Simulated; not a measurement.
## Band topology of SnF4 with spin–orbit coupling — the program, plane waves and PAW

Space group I4/mmm (No. 139), 5 atoms in the cell of the first input below: a = 4.831 Å, b = 4.831 Å, c = 4.831 Å, α = 129.74°, β = 129.74°, γ = 73.82°.

The volume is a measured one, the structure type a prototype's, with its volume kept and shape and atoms relaxed (pressure 4.0 GPa with this functional, without spin–orbit coupling). Functional: PBE.

Input:

```yaml
crystal:
  lattice:
    - [-2.0515340454, 2.0515340454, 3.8631037681]
    - [2.0515340454, -2.0515340454, 3.8631037681]
    - [2.0515340454, 2.0515340454, -3.8631037681]
  atoms:
    - { symbol: Sn, position: [0.0, 0.0, 0.0] }
    - { symbol: F, position: [0.5, 0.0, 0.5] }
    - { symbol: F, position: [0.0, 0.5, 0.5] }
    - { symbol: F, position: [0.2461709475, 0.2461709475, 0.0] }
    - { symbol: F, position: [0.7538290525, 0.7538290525, 0.0] }
basis:
  ecutwfc: 420
  ecutrho_ratio: 4
kpoints:
  mp_grid: { grid: [6, 6, 6] }
hamiltonian:
  xc: pbe
scf:
  occupations: { method: gaussian, width: 0.05 }
output:
  forces: true
  stress: true
  eigenvalues: true
  populations: true
  topological_invariants: true
magnetization:
  noncollinear: true
  spin_orbit: true
```

```bash
dft run input.yaml --threads 8 --pin off --max-ram 15360MiB --backend cpu --events-out ev --progress --plain --runs-dir out
```

Time: 91 s on 8 threads of Arm Neoverse V1 (shared host), peak memory 1 GiB.

Without spin–orbit coupling the gap on a 10×10×10 mesh is 3.28 eV. With it, in a separate run (self-consistent on 10×10×10, bands on 12×12×12), a gap of 3.28 eV parts the filled from the empty bands (a gap on a mesh is an upper bound, as the edges may lie between its points, so gaps on unlike meshes don't measure the coupling's effect alone). The indices are those of the lowest 42 bands, and their direct separation from the next band is open.

Odd-parity bands among them at the eight time-reversal-invariant momenta (inversion centre at 0.000 0.000 0.000):

```json
{"k": "0.0 0.0 0.0", "odd bands": "20"}
{"k": "0.0 0.0 0.5", "odd bands": "12"}
{"k": "0.0 0.5 0.0", "odd bands": "16"}
{"k": "0.0 0.5 0.5", "odd bands": "16"}
{"k": "0.5 0.0 0.0", "odd bands": "16"}
{"k": "0.5 0.0 0.5", "odd bands": "16"}
{"k": "0.5 0.5 0.0", "odd bands": "12"}
{"k": "0.5 0.5 0.5", "odd bands": "20"}
```

Task: What are the Z2 indices by the rule of Fu and Kane?

Result: Each Kramers pair counts once, so δ = (−1)^(odd bands / 2): +, +, +, +, +, +, +, +. The product of all eight gives ν0, the products over the planes k_i = 1/2 the weak indices: (0;000). The Wilson-loop planes give (0;000).

Task: The cell is scaled in volume by 0.96 and 1.05 with the atoms carried along. Do the indices change?

Result: No.

```
volume ratio  pressure with spin–orbit coupling (GPa)  smallest direct separation sampled (eV)            at k  separation       Z2
        0.96                                     10.0                                    3.818  0.00 0.00 0.00        open  (0;000)
        1.00                                      4.0                                    3.443  0.00 0.00 0.00        open  (0;000)
        1.05                                     -1.8                                    3.025  0.00 0.00 0.00        open  (0;000)
```

Caveats: Kohn–Sham gaps are too small; Z2 indices don't see topology that rests on crystal symmetry, and an even number of inversions cancels; atoms feel forces of up to 0.70 eV/Å at volume ratio 0.96; atoms feel forces of up to 0.73 eV/Å at volume ratio 1.05; the cell shown stands at 4.0 GPa, so it isn't this functional's equilibrium.

SnF4 comes out as an ordinary insulator with trivial Z2 indices, and the parity count and the Wilson loops agree. The number of odd bands varies between the invariant momenta, but this alone signals no inversion: Bloch phases change the parity of the fluorine combinations, and every product stays positive. The smallest sampled direct separation, 3.443 eV at Γ, exceeds the overall gap of 3.28 eV, so the gap is indirect on these meshes.

The direct separation shrinks steadily as the cell expands. In Sn(IV) fluoride the valence edge is mainly F 2p, while the lowest empty states probably have Sn 5s–F 2p antibonding character. Longer Sn–F contacts weaken that antibonding interaction and lower the conduction edge. Spin–orbit coupling has little leverage here, since fluorine is light and an s state has no first-order splitting. Expansion thus moves the bands towards inversion, but they remain far from it throughout the sampled range. How the indirect gap itself changes with volume isn't shown.
